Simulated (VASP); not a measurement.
A run of VASP 6.6.1 is set up as follows.

Contents of INCAR:

```
SYSTEM = MgO
ALGO = Normal ; EDIFF = 1E-6
EDIFFG = -0.02 ; ENCUT = 520
GGA = PE ; IBRION = 2
ISIF = 2 ; ISMEAR = 1
KPAR = 4 ; LASPH = .TRUE.
LCHARG = .FALSE. ; LREAL = .FALSE.
LWAVE = .FALSE. ; NELM = 100
NSW = 40 ; PREC = Accurate
SIGMA = 0.2
```

File KPOINTS:

```
k-points
0
G
  14 14 1
  0 0 0
```

File POSCAR:

```
MgO
1.0
    2.8273394687      0.0000000000      0.0000000000
    0.0000000000      2.8273394687      0.0000000000
    0.0000000000      0.0000000000     22.9970000000
Mg O
5 5
Direct
    0.0000000000      0.0000000000      0.3261294952
    0.5000000000      0.5000000000      0.4130639175
    0.0000000000      0.0000000000      0.4999983399
    0.5000000000      0.5000000000      0.5869327622
    0.0000000000      0.0000000000      0.6738671846
    0.5000000000      0.5000000000      0.3261294952
    1.0000000000      1.0000000000      0.4130639175
    0.5000000000      0.5000000000      0.4999983399
    1.0000000000      1.0000000000      0.5869327622
    0.5000000000      0.5000000000      0.6738671846
```

Potentials or basis: VASP PAW PBE potentials, release 64 (Mg, O).

Command:

```bash
$ cat potpaw_PBE.64/Mg/POTCAR potpaw_PBE.64/O/POTCAR > POTCAR
$ mpirun -np 4 vasp_std > vasp.out
```

(1) Predict the energy gained by relaxing.

(2) What does it give for the band gap on the k mesh?

## Answers

(1) 74.7 meV/atom.

(2) 3.85 eV, direct.

Timing: the PBE relaxation behind this (10 atoms in its input) took 8.9 min (wall time) on 4 MPI ranks of AMD EPYC 9R45 (Zen 5). The host was shared, so the time is rough.
